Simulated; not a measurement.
Method: DFT PBE, scalar-relativistic, plane waves, PAW, and for the lanthanide a 4f-in-core norm-conserving potential. Cutoff 630 eV, Γ-centred meshes of about 0.25 Å⁻¹ or finer for metals and 0.3 Å⁻¹ for insulators (2π included), Gaussian smearing. No spin polarisation. Cell and atoms relax within the symmetry of the start, first on a coarse mesh.

One candidate of a structure search for Dy3AlC was a random cell (Amm2), with a guessed size:

```xyz
5
Lattice="5.0845 0.0000 0.0000 0.0000 3.5806 2.8131 0.0000 -3.5806 2.8131" Properties=species:S:1:pos:R:3 pbc="T T T"
Dy    0.0000   -2.0574    3.3906
Dy    0.0000    2.0574    3.3906
Dy    0.0000    0.0000    2.2323
Al    2.5422    0.0000    2.8218
C     2.5422    0.0000    0.7203
```

Q: Where does the relaxation end?

A: It goes from Amm2 at 20.5 Å³/atom to Amm2 at 22.2 Å³/atom. Conventional cell: a = 3.356 Å, b = 9.757 Å, c = 6.787 Å. Around Dy on a site of symmetry m lie 2 C at 2.48 Å, 1 Dy at 2.99 Å, 2 Al at 3.11 Å, 3 Dy at 3.23–3.36 Å and 3 Dy at 3.61–3.63 Å; Dy on a site of symmetry mm2 is surrounded by 2 C at 2.76 Å, 2 Dy at 2.99 Å, 2 Al at 3.04 Å and 4 Dy at 3.23–3.36 Å; Al is surrounded by 1 C at 2.07 Å and 6 Dy at 3.04–3.11 Å; C is surrounded by 1 Al at 2.07 Å, 4 Dy at 2.48 Å and 2 Dy at 2.76 Å.

```cif
data_structure
_symmetry_space_group_name_H-M 'P 1'
_symmetry_Int_Tables_number 1
_cell_length_a 3.3561
_cell_length_b 5.9426
_cell_length_c 5.9426
_cell_angle_alpha 110.354
_cell_angle_beta 90.000
_cell_angle_gamma 90.000
_cell_volume 111.12
loop_
_atom_site_label
_atom_site_type_symbol
_atom_site_fract_x
_atom_site_fract_y
_atom_site_fract_z
_atom_site_occupancy
Dy1 Dy 0.00000 0.21284 0.84030 1
Dy2 Dy 0.00000 0.84030 0.21284 1
Dy3 Dy 0.00000 0.37578 0.37578 1
Al1 Al 0.50000 0.74909 0.74909 1
C1 C 0.50000 0.05364 0.05364 1
```

Q: Compare it with the best structure found for Dy3AlC at this level.

A: It lies 0.32 eV/atom above the lowest cell, which is no proven ground state. That cell is of the antiperovskite type. Space group Pm-3m (No. 221), cubic, a = 4.875 Å. Around Dy lie 2 C at 2.44 Å, 4 Al at 3.45 Å and 8 Dy at 3.45 Å; around Al lie 12 Dy at 3.45 Å; C has 6 Dy at 2.44 Å. Counting Al or Dy atoms around C (for each partner element, those within 1.25 times its shortest distance or 1.15 times the sum of covalent radii, where it is the nearest in units of that sum or under 1.3), the guess's end has C 7 and the lowest cell has C 6. The lowest cell has 23.2 Å³/atom and no gap on its mesh; the guess's end has none either.

The guess's end is held by its symmetry and can be a saddle point. Some types were kept out of the candidates beforehand, so the set may lack a known form.

The lanthanide is trivalent by construction, without f bands, f moments or other valences.

Cost: 3 of the runs behind this (inputs of 5 atoms; 1 unconverged or failed) lasted 24 s to 5.7 min of wall time each, on one thread of Intel Xeon at 2.5 GHz (Skylake/Cascade Lake). Launch command: `dft run input.yaml --threads 1 --pin off --max-ram 2816MiB --backend cpu --events-out ev --progress --plain --runs-dir out`. The hosts were shared with other jobs. The program was a development build.
